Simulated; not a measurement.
# Ca2SeS: the cost of one run

The runs shown are made with an electronic-structure code. PAW datasets, plane waves. Spin-unpolarised throughout. Whether this structure exists isn't addressed.

### 1 The cell

The unstrained cell was relaxed with r2SCAN; in each strained cell the atoms were relaxed again with r2SCAN. Names of k-points are those of the unstrained zone, where strain can split equivalent points. First state: -0.8 % biaxial strain in x and y, z held.

It is tetragonal, P4/mmm (No. 123); a = 4.084 Å, c = 5.820 Å in the conventional setting, 24.26 Å³ an atom. Around S lie 6 Ca at 2.89–2.91 Å; around Ca lie 4 Se at 2.89 Å and 2 S at 2.91 Å; around Se lie 6 Ca at 2.89–2.91 Å; around Ca lie 4 S at 2.89 Å and 2 Se at 2.91 Å.

The structure in full:

```xyz
4
Lattice="4.0839 0.0000 0.0000 0.0000 4.0839 0.0000 0.0000 0.0000 5.8195" Properties=species:S:1:pos:R:3 pbc="T T T"
S     0.0000    0.0000    0.0000
Ca    0.0000    0.0000    2.9098
Se    2.0419    2.0419    2.9098
Ca    2.0419    2.0419    0.0000
```

### 2 -0.8 % biaxial strain in x and y, z held: PBE

File input.yaml:

```yaml
crystal:
  lattice:
    - [4.0838761312, 0.0, 0.0]
    - [0.0, 4.0838761312, 0.0]
    - [0.0, 0.0, 5.8195260338]
  atoms:
    - { symbol: S, position: [0.0, 0.0, 0.0] }
    - { symbol: Ca, position: [0.0, 0.0, 0.5] }
    - { symbol: Se, position: [0.5, 0.5, 0.5] }
    - { symbol: Ca, position: [0.5, 0.5, 0.0] }
kpoints:
  mp_grid: { grid: [6, 6, 4] }
  band_path:
    path:
      - [0.0, 0.0, 0.0]
      - [0.0, 0.5, 0.0]
      - [0.5, 0.5, 0.0]
      - [0.0, 0.0, 0.5]
      - [0.0, 0.5, 0.5]
      - [0.5, 0.5, 0.5]
    npoints: 1
hamiltonian:
  xc: pbe
scf:
  occupations: { method: fermi_dirac, width: 0.02 }
  n_extra_bands: 5
output:
  forces: true
  stress: true
  eigenvalues: true
```

Command:

```
$ dft run input.yaml --threads 4 --pin off --max-ram 3686MiB --backend cpu --events-out ev --progress --plain --runs-dir out
```

**Question.** How long does this run take on 4 threads of Arm Neoverse N1, shared host, and how much memory does it need?

About 3.2 s, with a peak of 0.43 GiB.
